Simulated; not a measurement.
Relaxed sheet of ZrS$_{2}$ (a trial structure of the 1T type), cell area A = 11.531 Å²:

```
CELL_PARAMETERS angstrom
3.64898 0.00000 0.00000
-1.82449 3.16011 0.00000
0.00000 0.00000 32.00000
ATOMIC_POSITIONS crystal
Zr 0.00000 0.00000 0.50000
S 0.33333 0.66667 0.54558
S 0.66667 0.33333 0.45442
```

Level of theory: DFT PBE+D3(BJ), scalar-relativistic, plane waves, PAW. Plane waves to 420 eV, a k mesh through Γ of 9×9×1 on the computed 3-atom cell and Gaussian smearing (0.02 eV); no spin polarisation. No periodic images along c.

Under biaxial strain, atoms relaxed, stress positive in compression; ΔE is the free energy at this smearing, of which the stress is the derivative:

```
strain (%)  σxx (N/m)  σyy (N/m)  ΔE (meV/cell) thickness (Å)
        -2      2.013      2.013          27.62          2.984
        +2     -1.718     -1.718          25.92          2.848
```

Q: Which in-plane elastic constants follow from the stresses?

A: With εxx = εyy = ε the tension along x is (C11 + C12)ε. The central difference gives C11 + C12 = (2.013 − (-1.718))/0.04 = 93.3 N/m and C22 + C12 = 93.3 N/m. The layer modulus for a change of area, (C11 + C22 + 2C12)/4, is 46.6 N/m.

Q: Do the energies agree?

A: The second difference [ΔE(−ε) + ΔE(+ε)]/(A·ε²) = (27.62 + 25.92) meV/(11.531 Å² × 0.0004) × 16.02 N/m per eV/Å² = 186.0 N/m should equal C11 + C22 + 2C12 = 186.5 N/m; they differ by 0.3 %, so the two routes agree. The stress in compression and in tension differ in size because of the third-order constants.

Q: The unstrained thickness between the outer atoms is 2.917 Å. How does it respond?

A: d ln t/dε = (2.848 − 2.984)/(2.917 × 0.04) = -1.17: the sheet thins as it is stretched, as its bonds turn towards the plane.

The sheet resists a uniform change of area, but its compliance comes from more than bond stretching. The printed geometries show the Zr–S bonds lengthening under tension by a smaller fraction than the lattice, with the rest of the strain taken up by changes in the S–Zr–S angles. Rigid bonds would require stronger thinning than the calculated -1.17, so rotation and stretching act together. In the usual picture of Zr(IV), with an empty 4d shell and filled S 3p bands, the restoring force comes from polar covalent Zr–S bonding and closed-shell repulsion between sulfur ions. That repulsion steepens as the ions approach while the bonding weakens on extension, which probably explains why compression costs more energy than equal tension.

The equality of σxx and σyy follows from the trigonal symmetry and is no independent test of the result. Because equal biaxial strain fixes only the sum C11 + C12, neither Young's modulus, Poisson's ratio nor stability against shear can be deduced.

Wall times with 3 atoms in the input, where recorded: PBE+D3(BJ) cell relaxation, 32 s on one thread of Intel Xeon Platinum 8488C (Sapphire Rapids); PBE+D3(BJ) relaxation (5 runs), 45 to 55 s each on one thread (processor not recorded). Launch command of the longest: `dft run input.yaml --threads 1 --pin off --max-ram 3072MiB --backend cpu --events-out ev --progress --plain --runs-dir out`. This isn't a like-for-like benchmark. Some hosts were shared, and the program was a development build.
